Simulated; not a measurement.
**LaVO$_{3}$: relaxation**

The input file (plane waves):

```yaml
crystal:
  lattice:
    - [3.897929, 0.0, 0.0]
    - [0.0, 3.897929, 0.0]
    - [0.0, 0.0, 3.897929]
  atoms:
    - { symbol: La, position: [0.5, 0.5, 0.5] }
    - { symbol: V, position: [0.0, 0.0, 0.0] }
    - { symbol: O, position: [0.5, 0.0, 0.0] }
    - { symbol: O, position: [0.0, 0.5, 0.0] }
    - { symbol: O, position: [0.0, 0.0, 0.5] }
  symmetry: { tolerance: 0.0003 }
kpoints:
  mp_grid: { grid: [9, 9, 9], shift: [0, 0, 0] }
magnetization:
  spin_polarized: false
scf:
  occupations: { method: cold, width: 0.2337 }
  lower_state_search: "off"
hamiltonian:
  pseudopotentials: { kind: paw }
  xc: pbe
basis:
  ecutwfc: 420
  fft_grid_basis: typed
relax:
  max_steps: 60
  cell: { p_target: 0.0 }
  f_tol: 0.03
output:
  forces: true
  stress: true
  eigenvalues: true
  bader: true
  populations: true
  elf: true
  write_potential: true
  volumetric_format: npy
  dos:
    e_range: [-12, 8]
    de: 0.05
    projected: { site_lists: { La: [La], O: [O], V: [V] } }
  write_density: true
checkpoint:
  read: saved_state
```

Run with:

```bash
dft run input.yaml --threads 2 --pin off --max-ram 3584MiB --backend cpu --events-out ev --progress --plain --runs-dir out
```

Origin of the cell: a known structure type with other elements, at an estimated volume, so it need not be a known compound.

The saved state is a converged single point of the same cell.

Steps («new basis» is an SCF on plane waves selected anew at the same cell):

| step | ΔF (meV/atom) | max force component (eV/Å) | P (GPa) | volume (Å³) | SCF iterations | step was |
| --- | --- | --- | --- | --- | --- | --- |
| 1 | 0.0 | 0.000 | -1.76 | 59.22 | 6 | accepted |
| 2 | -1.0 | 0.000 | -0.07 | 58.72 | 5 | accepted |
| 3 | -1.0 | 0.000 | 0.00 | 58.70 | 6 | accepted |
| 4 | -0.6 | 0.000 | -0.06 | 58.70 | 7 | new basis |
| 5 | -0.6 | 0.000 | 0.00 | 58.68 | 4 | accepted |
| 6 | -0.6 | 0.000 | 0.00 | 58.68 | 9 | new basis |

Before:

Space group Pm-3m (No. 221); the run's cell has a = 3.898 Å, b = 3.898 Å, c = 3.898 Å, α = 90.00°, β = 90.00°, γ = 90.00°. Shortest distances: O–V 1.95 Å, La–O 2.76 Å, O–O 2.76 Å, La–V 3.38 Å.

After:

Space group Pm-3m (No. 221); the run's cell has a = 3.886 Å, b = 3.886 Å, c = 3.886 Å, α = 90.00°, β = 90.00°, γ = 90.00°. Shortest distances: O–V 1.94 Å, La–O 2.75 Å, O–O 2.75 Å, La–V 3.37 Å.

```
CELL_PARAMETERS angstrom
3.88600 0.00000 0.00000
0.00000 3.88600 0.00000
0.00000 0.00000 3.88600
ATOMIC_POSITIONS crystal
La 0.50000 0.50000 0.50000
V 0.00000 0.00000 0.00000
O 0.50000 0.00000 0.00000
O 0.00000 0.50000 0.00000
O 0.00000 0.00000 0.50000
```

```
Free energy lowered by  : 0.6 meV/atom
Volume change           : -0.92 %
Final pressure          : 0.00 GPa
Relaxation steps listed : 6
```

Caveats: no spin polarisation, so a magnetic state may lie lower; no spin-orbit coupling, though heavy elements are present; the relaxation held the start's symmetry, so the end may be a saddle point; wide smearing.

It ran for 26 s on 2 threads of Arm Neoverse V2, on a shared host, peak memory 0.4 GiB, from a saved density.
